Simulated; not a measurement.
Computed with DFT PBE, scalar-relativistic, plane waves, PAW. All cells share a 420 eV cutoff and Γ-centred k meshes spaced at most about 0.3 Å⁻¹ (about 0.25 or finer for metals, 2π included). No spin polarisation in the final relaxations.

These are static total energies at zero pressure.

Two forms of Ge were relaxed alike.

A. Space group Pm-3m (No. 221), cubic, a = 2.711 Å. Ge has 6 Ge at 2.71 Å.

B. Space group Pmmm (No. 47), orthorhombic, a = 2.693 Å, b = 4.189 Å, c = 5.907 Å. Ge on a site of symmetry mm2 has 5 Ge at 2.59–2.69 Å; Ge on a site of symmetry mmm has 6 Ge at 2.67–2.69 Å.

Question: Which form is favoured at zero pressure, and by what margin per atom?

Answer: A is lower, by 58 meV/atom. A has the simple cubic type, space group Pm-3m (No. 221), 19.9 Å³/atom and no gap on its mesh; B has space group Pmmm (No. 47), 22.2 Å³/atom and no gap. Counting all near atoms (those within 1.25 times the shortest such distance or 1.15 times the sum of covalent radii; a slash parts the counts of unlike sites), A has Ge 6 and B has Ge 5/6. The denser one is the lower, and pressure would at first widen the difference. Both come from invented guesses. A third cell relaxed alike, in R-3m, lies 236 meV/atom below the lower of the two. The part of the Crystallography Open Database at hand lists Ge in space groups No. 64, 96, 227; no cell shown has one of them.

Cells relaxed within their symmetry can be saddle points.

Timing: 3 of the runs behind this (PBE cell relaxation) needed 70 s to 5.3 min of wall time each, on one thread of Arm Neoverse V2 or Intel Xeon Platinum 8488C (Sapphire Rapids). Launch command: `dft run input.yaml --threads 1 --pin off --max-ram 2560MiB --backend cpu --events-out ev --progress --plain --runs-dir out`. The hosts were shared, so the times are rough. The program was a development build.
